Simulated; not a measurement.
**Polymorphs of Cu₂PbS₄**

Theory: DFT PBE, scalar-relativistic, plane waves, PAW. Settings: cutoff 420 eV, Γ-centred meshes spaced at most about 0.3 Å⁻¹, and about 0.25 Å⁻¹ or finer for metals (2π included), Gaussian smearing. Cells run with spin keep no moment; the others have no spin polarisation.

Energies over the elements count from the elements' standard structures at the same level, with no fitted energy shifts.

Temperature and zero-point effects are left out. Larger cells and other orderings weren't all tried, so the list isn't exhaustive. The k mesh leaves some 4 meV/atom of noise in the energy of each metallic cell. No dispersion correction is applied, so the spacing and binding between layers, chains or molecules are poorly described (P-3m1 at 22.2 Å³/atom, P4mm), and this can change margins and order among such cells. These runs have no spin–orbit coupling, which can matter for Pb. No Hubbard U is applied to the 3d shell of Cu. The reference form of S is held partly by dispersion forces, which this level lacks.

Invented guesses were relaxed alike, and ends that match in structure were merged. ΔE counts from the first row. Coordination counts S atoms around Cu and Pb (those within 1.25 times the shortest such distance or 1.15 times the sum of covalent radii, 1.27 where that leaves under three; a plus sign parts nearer from farther groups; the shortest distance is added where it exceeds 1.18 times the sum of covalent radii; a slash parts the counts of unlike sites). The ends were matched against large subsets of the Crystallography Open Database and the Materials Project, so a missing match doesn't prove that a structure is unreported.

```csv
#,reached from,type and space group,atoms,Å³/atom,coordination,ΔE (meV/atom),gap on mesh (eV),in databases
1,Cu/Pb ordered on a cell of Sn3As4,P-42m (No. 111),7,22.3,"Cu 4, Pb 4",0,0.00,no match
2,a cell proposed by chemical analogy,"spinel, Fd-3m (No. 227)",14,20.7,"Cu 6, Pb 4",17,0.00,no match
3,Cu/Pb ordered on a cell of Nb3S4,P-3m1 (No. 164),7,21.5,"Cu 3, Pb 6",18,0.00,no match
4,Ga2NiS4 type (P-3m1),P-3m1 (No. 164),7,22.2,"Cu 4, Pb 6",35,0.00,no match
5,Cu/Pb ordered on a cell of Ti3Pd5 and S/vacancy on Pd,P4mm (No. 99),7,21.6,"Cu 4/1+4, Pb 4",56,0.00,no match
6,CeSi2Au4 type (Cmmm),Cmmm (No. 65),7,20.7,"Cu 5, Pb 8 from 3.0 Å",60,0.00,no match
```

The lowest: Space group P-42m (No. 111), tetragonal, a = 5.251 Å, c = 5.657 Å. Cu has 4 S at 2.27 Å; around Pb lie 4 S at 2.59 Å; S has 2 Cu at 2.27 Å and 1 Pb at 2.59 Å. Its energy over the elements is −0.06 eV/atom. Whether it is stable depends on the other phases of the system, which aren't compared here. An observed structure of this formula, if there is one, may be missing.

```cif
data_structure
_symmetry_space_group_name_H-M 'P-42m'
_symmetry_Int_Tables_number 111
_cell_length_a 5.2513
_cell_length_b 5.2513
_cell_length_c 5.6566
_cell_angle_alpha 90.000
_cell_angle_beta 90.000
_cell_angle_gamma 90.000
_cell_volume 155.99
loop_
_atom_site_label
_atom_site_type_symbol
_atom_site_symmetry_multiplicity
_atom_site_Wyckoff_symbol
_atom_site_fract_x
_atom_site_fract_y
_atom_site_fract_z
_atom_site_occupancy
Cu1 Cu 2 e 0.50000 0.00000 0.00000 1
Pb1 Pb 1 c 0.00000 0.00000 0.50000 1
S1 S 4 n 0.72010 0.72010 0.22617 1
```

The second: Space group Fd-3m (No. 227), cubic, a = 10.505 Å. Around Cu lie 6 S at 2.44 Å; around Pb lie 4 S at 2.63 Å; S has 3 Cu at 2.44 Å and 1 Pb at 2.63 Å. Counting S atoms around Cu and Pb, the first has Cu 4, Pb 4 and the second has Cu 6, Pb 4. Cells relaxed within their symmetry can be saddle points.

```cif
data_structure
_symmetry_space_group_name_H-M 'P 1'
_symmetry_Int_Tables_number 1
_cell_length_a 7.4281
_cell_length_b 7.4281
_cell_length_c 7.4281
_cell_angle_alpha 60.000
_cell_angle_beta 60.000
_cell_angle_gamma 60.000
_cell_volume 289.81
loop_
_atom_site_label
_atom_site_type_symbol
_atom_site_fract_x
_atom_site_fract_y
_atom_site_fract_z
_atom_site_occupancy
Cu1 Cu 0.12500 0.12500 0.12500 1
Cu2 Cu 0.62500 0.12500 0.12500 1
Cu3 Cu 0.12500 0.12500 0.62500 1
Cu4 Cu 0.12500 0.62500 0.12500 1
Pb1 Pb 0.75000 0.75000 0.75000 1
Pb2 Pb 0.50000 0.50000 0.50000 1
S1 S 0.35551 0.93348 0.35551 1
S2 S 0.93348 0.35551 0.35551 1
S3 S 0.89449 0.31652 0.89449 1
S4 S 0.35551 0.35551 0.93348 1
S5 S 0.31652 0.89449 0.89449 1
S6 S 0.89449 0.89449 0.31652 1
S7 S 0.89449 0.89449 0.89449 1
S8 S 0.35551 0.35551 0.35551 1
```

Some types were kept out of the candidates beforehand, so the set may lack a known form.
